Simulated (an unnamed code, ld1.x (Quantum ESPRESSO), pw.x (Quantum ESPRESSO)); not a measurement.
# gold (Au): does the PAW potential hold in the solid?

gold, PAW, made with ld1.x (Quantum ESPRESSO) 7.5 (PBE, scalar-relativistic). Core [Kr] 4d10 4f14, reference 5s2 5p6 5d10 6s1 6p0. Waves: 5s (bound): rcut 1.45, rcutus 1.80 bohr; 6s (bound): rcut 1.45, rcutus 1.80 bohr; 5p (bound): rcut 1.45, rcutus 1.90 bohr; 6p (bound, empty): rcut 1.45, rcutus 1.90 bohr; 5d (bound): rcut 1.45, rcutus 2.00 bohr; 5d channel at 0.3 Ry: rcut 1.45, rcutus 2.00 bohr. Local part: all-electron potential smoothed inside 1.85 bohr (lloc = -2). Core correction: Bessel-smoothed model core, default radius (core density twice the valence density). Augmentation charge: BESSEL, radius 1.50 bohr.

Atomic tests: cutoffs needed: 35 Ry and 60 Ry (the cutoffs (Ry, on a coarse ladder) from which the occupation-weighted sum of valence levels, in a spherical-Bessel basis at the reference potential, stays within 10 and 1 mRy of its value at 400 Ry); ghost test: no extra level below or beside the all-electron valence levels (s, p, d, f tested) (spherical-Bessel basis up to 400 Ry, 20 bohr box); configuration tests: test run stopped at test 5 of 7 (negative rho).

Crystal test: sc Au in pw.x 7.5, no spin, 12³ k-points, Fermi–Dirac smearing 0.01 Ry, cutoffs 75/600 Ry. The reference is all-electron LAPW (unnamed code) with the same functional, mesh and smearing; V0 and B0 come from Birch–Murnaghan fits to the pressures at five volumes. Errors are pseudo minus all-electron; Δ is the rms difference of the E(V) curves that follow from these fits, minima aligned, over ±6 % about the mean V0. Mesh and smearing are coarse, so the numbers serve the comparison and aren't converged zero-temperature values; the lattice is a test structure that the element need not adopt.

| V (Å³/atom) | P all-electron (GPa) | P pseudo (GPa) |
| --- | --- | --- |
| 19.753 | 5.83 | 5.23 |
| 20.273 | 2.51 | 1.94 |
| 20.793 | -0.30 | -0.88 |
| 21.313 | -2.67 | -3.24 |
| 21.833 | -4.67 | -5.20 |

All-electron: a0 = 2.747 Å (V0 = 20.73 Å³/atom), B0 = 104.8 GPa.

Pseudopotential: mean pressure error (GPa): -0.57; a0 (Å): 2.742; a0 error (%): -0.18; B0 error (%): +2.7; Δ (meV/atom): 2.6. Atomic configuration tests: test run stopped at test 5 of 7 (negative rho).

At the middle volume, how do free energy and pressure move when the wave cutoff is lowered (ecutrho held at 600 Ry)?

```tsv
cutoff (Ry)	shift of F (meV/atom)	shift of P (GPa)
34	+181.1	-5.18
45	+30.4	-0.18
60	+5.7	-0.32
```

Input at the middle volume:

```
&control
  calculation='scf', prefix='x', pseudo_dir='./', outdir='./tmp', tstress=.true., disk_io='none'
/
&system
  ibrav=0, nat=1, ntyp=1, ecutwfc=75, ecutrho=600, nbnd=18,
  occupations='smearing', smearing='fd', degauss=0.01
/
&electrons
  conv_thr=1e-09, mixing_beta=0.4, electron_maxstep=70
/
ATOMIC_SPECIES
Au 1.0 Au.UPF
CELL_PARAMETERS angstrom
  2.74982919 0.00000000 0.00000000
  0.00000000 2.74982919 0.00000000
  0.00000000 0.00000000 2.74982919
ATOMIC_POSITIONS crystal
Au 0.0000 0.0000 0.0000
K_POINTS automatic
12 12 12 0 0 0
```

```bash
pw.x < Au.scf.in > Au.scf.out
```

Lines of the output:

```
Message from routine setup:
     using ibrav=0 with symmetry is DISCOURAGED, use correct ibrav instead
     lattice parameter (alat)  =       5.1964  a.u.
     unit-cell volume          =     140.3181 (a.u.)^3
     number of electrons       =        19.00
     number of Kohn-Sham states=           18
     kinetic-energy cutoff     =      75.0000  Ry
     charge density cutoff     =     600.0000  Ry
     scf convergence threshold =      1.0E-09
     Exchange-correlation= SLA  PW   PBX  PBC
     number of k points=    84  Fermi-Dirac smearing, width (Ry)=  0.0100
     iteration #  1     ecut=    75.00 Ry     beta= 0.40
     total energy              =    -962.65256216 Ry
     estimated scf accuracy    <       0.07257430 Ry
     iteration #  2     ecut=    75.00 Ry     beta= 0.40
     total energy              =    -962.66839282 Ry
     estimated scf accuracy    <       0.00242027 Ry
     iteration #  3     ecut=    75.00 Ry     beta= 0.40
     total energy              =    -962.66877153 Ry
     estimated scf accuracy    <       0.00096980 Ry
     iteration #  4     ecut=    75.00 Ry     beta= 0.40
     total energy              =    -962.66881373 Ry
     estimated scf accuracy    <       0.00010456 Ry
     iteration #  5     ecut=    75.00 Ry     beta= 0.40
     total energy              =    -962.66884909 Ry
     estimated scf accuracy    <       0.00001984 Ry
     iteration #  6     ecut=    75.00 Ry     beta= 0.40
     total energy              =    -962.66884801 Ry
     estimated scf accuracy    <       0.00000411 Ry
     iteration #  7     ecut=    75.00 Ry     beta= 0.40
     total energy              =    -962.66884870 Ry
     estimated scf accuracy    <       0.00000009 Ry
     iteration #  8     ecut=    75.00 Ry     beta= 0.40
     total energy              =    -962.66884873 Ry
     estimated scf accuracy    <       0.00000003 Ry
     iteration #  9     ecut=    75.00 Ry     beta= 0.40
     total energy              =    -962.66884872 Ry
     estimated scf accuracy    <          5.2E-09 Ry
     iteration # 10     ecut=    75.00 Ry     beta= 0.40
     the Fermi energy is    14.9192 ev
!    total energy              =    -962.66884872 Ry
     estimated scf accuracy    <          1.9E-10 Ry
     smearing contrib. (-TS)   =      -0.00150255 Ry
     convergence has been achieved in  10 iterations
          total   stress  (Ry/bohr**3)                   (kbar)     P=       -8.84
     Message from routine punch:
     Nothing written, as per user request (disk_io='none')
```

The run at the middle volume (84 k-points, 10 iterations) took about 32 s on one core of a shared host (Neoverse-V2, 96 threads, 742 GiB, load 81).
